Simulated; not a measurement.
Theory: DFT PBE, scalar-relativistic, plane waves, PAW. All cells share a 420 eV cutoff and Γ-centred k meshes spaced about 0.3 Å⁻¹ or finer (0.25 for metals, 2π included). No spin polarisation.

Relaxed structures of ZrSi7, with energies over the first row. Coordination counts Si atoms around Zr (those within 1.25 times the shortest such distance or 1.15 times the sum of covalent radii, 1.27 where that leaves under three; a plus sign parts nearer from farther groups).

```
#    form                     sites  V (Å³/atom)  coordination  ΔE (meV/atom)
1  P6/mmm          Zr 1b; Si 6i, 1a         15.4       Zr 2+12              0
2   Fm-3m         Zr 4a; Si 24d, 4b         15.3         Zr 12            136
3  P4/mmm  Zr 1a; Si 1c, 4i, 1b, 1d         15.3        Zr 4+8            149
4   P-6m2      Zr 1a; Si 3j, 3k, 1d         15.7         Zr 12            154
```

A further structure, relaxed alike:

```cif
data_structure
_symmetry_space_group_name_H-M 'R3m:H'
_symmetry_Int_Tables_number 160
_cell_length_a 7.6836
_cell_length_b 7.6836
_cell_length_c 7.6081
_cell_angle_alpha 90.000
_cell_angle_beta 90.000
_cell_angle_gamma 120.000
_cell_volume 388.99
loop_
_atom_site_label
_atom_site_type_symbol
_atom_site_symmetry_multiplicity
_atom_site_Wyckoff_symbol
_atom_site_fract_x
_atom_site_fract_y
_atom_site_fract_z
_atom_site_occupancy
Zr1 Zr 3 a 0.00000 0.00000 0.71517 1
Si1 Si 18 c 0.66953 0.00406 0.52808 1
Si2 Si 3 a 0.00000 0.00000 0.07917 1
```

Question: Where does it fall in the ranking, and at what energy?

Answer: It falls between rows 1 and 2, 53 meV/atom above row 1, with space group R3m (No. 160) and 16.2 Å³/atom. Counting Si atoms around Zr, this cell has Zr 13 and row 1 has Zr 2+12. This cell holds Si–Si bonds in all directions (shortest 2.51 Å); row 1 holds Si–Si nets (shortest 2.52 Å). Around Zr lie 13 Si at 2.77–2.92 Å; Si on a site of symmetry 1 is surrounded by 6 Si at 2.51–2.69 Å, 2 Zr at 2.82–2.92 Å and 1 Si at 3.07 Å; around Si on a site of symmetry 3m lie 6 Si at 2.69 Å, 1 Zr at 2.77 Å and 6 Si at 3.07 Å.

Even the lowest cell shown lies +0.04 eV/atom against the elements' standard structures at this level. For metals, differences of a few meV/atom aren't resolved. Trial moments fell under 0.15 μB along the way in P6/mmm, R3m, Fm-3m, P4/mmm and P-6m2; another start might hold them. Row 1 has imaginary phonons (to 93i cm⁻¹), so it is a saddle point at this level. With atoms moved at random, the further cell (by 46 meV/atom) fell into a lower structure. Row 2, row 3 and row 4 had no clear such test and can be saddle points. Some candidate types were left out of the draw beforehand, so a known form may be missing.

Wall-clock times, where recorded: PBE single point (5 runs, 8 atoms), 2.9 to 9.6 s each on one thread; PBE cell relaxation (5 runs, 8 atoms), 9.6 to 30 s each on one thread; PBE phonon run, 58 s on 3 threads. They ran on AMD EPYC 9R45 (Zen 5). Launch command of the longest: `dft run input.yaml --threads 3 --pin off --max-ram 7680MiB --backend cpu --events-out ev --progress --plain --runs-dir out`. This isn't a like-for-like benchmark. The hosts were shared with other jobs. The program was a development build.
